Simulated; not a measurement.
A crystal relaxed with r2SCAN has space group Cm (No. 8) and a = 12.344 Å, b = 3.352 Å, c = 5.851 Å, β = 117.8°.

```tsv
atom	site	x	y	z
Ga	2a	0.5036	0.5000	0.3396
Ga	2a	0.7451	0.0000	0.4072
Xx	2a	0.6871	0.5000	0.5062
Xx	2a	0.9268	0.0000	0.5698
In	2a	0.9944	0.5000	0.8245
In	2a	0.7542	0.5000	0.9234
Xx	2a	0.6884	0.0000	0.0402
Xx	2a	0.9505	0.5000	0.1391
```

The r2SCAN gap is direct at Γ: 0.81 eV. HSE06 gives a direct gap of 1.57 eV at Γ. The PBE gap is direct at Γ: 0.49 eV. Meshes: r2SCAN 8×8×6, HSE06 4×4×4, PBE 8×8×6. r2SCAN's ε∞ is a tensor with principal values 6.7, 6.7, 7.0.

Question: Which element is Xx?
A. P
B. As
C. Sb
D. N

Answer: D. Xx is N: InGaN2 as one 8-atom ordering (Cm) on the wurtzite lattice. Ga has 4 N at 1.97–2.00 Å; Ga has 4 N at 1.92–2.01 Å; N has 3 Ga at 2.00–2.01 Å and 1 In at 2.18 Å; N has 2 Ga at 1.98–1.99 Å and 2 In at 2.14 Å; In has 4 N at 2.12–2.15 Å; In has 4 N at 2.11–2.18 Å; N has 1 Ga at 1.92 Å and 3 In at 2.11–2.12 Å; N has 2 Ga at 1.97 Å and 2 In at 2.15 Å.

The calculation is spin-unpolarised, and the structure need not be a phase that has been made.

No spin-orbit coupling is included; it can move band edges with weight on the heavy atoms by tenths of an eV.

The meshes of the hybrids are coarse, so their gaps aren't converged to the digits shown.

Timing: 7 timed runs behind this (inputs of 8 atoms) took 5.5 s to 4.3 min of wall time each (median 43 s), on 4 threads of AMD EPYC 9B45 (Zen 5). For example: PBE band structure, 5.5 s; r2SCAN single point, 10 s; r2SCAN relaxation, 30 s; PBE relaxation, 43 s; HSE06 single point, 72 s. Each time covers all that its run computed. The hosts were shared, and the program was a development build.
